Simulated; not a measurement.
All numbers below come from an electronic-structure code, DFT PBE, scalar-relativistic, plane waves, PAW, and for the lanthanide a 4f-in-core norm-conserving potential. Cutoff 660 eV, Γ-centred meshes of about 0.25 Å⁻¹ or finer for metals and 0.3 Å⁻¹ for insulators (2π included), Gaussian smearing. No spin polarisation.

These are static total energies at zero pressure.

Two forms of PrW₂I₂ were relaxed alike.

A.

```
Pr W I
1.0
     2.17090    1.25337   10.07608
    -2.17090    1.25337   10.07608
     0.00000   -2.50674   10.07608
Pr W I
1 2 2
Direct
  0.00697 0.00697 0.00697
  0.74936 0.74936 0.74936
  0.41382 0.41382 0.41382
  0.14264 0.14264 0.14264
  0.60215 0.60215 0.60215
```

B.

```
Pr W I
1.0
     1.81032    1.04519   11.53944
    -1.81032    1.04519   11.53944
     0.00000   -2.09038   11.53944
Pr W I
1 2 2
Direct
  0.50000 0.50000 0.50000
  0.68737 0.68737 0.68737
  0.31263 0.31263 0.31263
  0.09481 0.09481 0.09481
  0.90519 0.90519 0.90519
```

Task: Which is lower in energy, and by how much?

Result: A is lower, by 116 meV/atom. A has space group R3m (No. 160), 32.9 Å³/atom and no gap on its mesh; B has space group R-3m (No. 166), 26.2 Å³/atom and no gap. Counting I atoms around Pr and W (those within 1.25 times the shortest such distance or 1.15 times the sum of covalent radii, 1.27 where that leaves under three; a plus sign parts nearer from farther groups), A has Pr 3+1, W 3 and B has Pr 6, W 3. Even the lower one lies +0.13 eV/atom against the reference forms of the elements (uncorrected), so neither is stable at this level. In A, around Pr lie 3 I at 3.31 Å, 6 W at 3.35–3.39 Å, 1 I at 4.10 Å and 6 Pr at 4.34 Å; W on its first site is surrounded by 3 W at 2.51 Å, 3 I at 3.09 Å and 3 Pr at 3.39 Å; I on its first site has 6 W at 3.09–3.13 Å and 1 Pr at 4.10 Å; 2 more sites not described. In B, around Pr lie 6 I at 3.25 Å and 6 Pr at 3.62 Å; W has 3 W at 2.53 Å and 3 I at 3.31 Å; I is surrounded by 3 Pr at 3.25 Å, 3 W at 3.31 Å and 6 I at 3.62 Å. Both come from trial cells of a structure search.

Weakly bound directions are ill-defined at this level, which has no dispersion term (R3m), and this can change margins and order among such cells. Spin–orbit coupling, which can matter for I and W, is left out. In R3m, R-3m an odd number of valence electrons (the lanthanide is held trivalent, its 4f shell in the core) allows no gap without spin; another valence of the lanthanide, a larger cell or a magnetic state could open one. Cells relaxed within their symmetry can be saddle points.

The lanthanide is trivalent by construction, without f bands, f moments or other valences.

Timing: of two of the runs behind this (PBE cell relaxation; inputs of 5 atoms), the shorter took 3.5 min of wall time and the longer 12 min, on 1 to 4 threads of Intel Xeon Platinum 8259CL (Skylake/Cascade Lake). Launch command of the longer: `dft run input.yaml --threads 1 --pin off --max-ram 2816MiB --backend cpu --events-out ev --progress --plain --runs-dir out`. The hosts were shared, and the program was a development build.
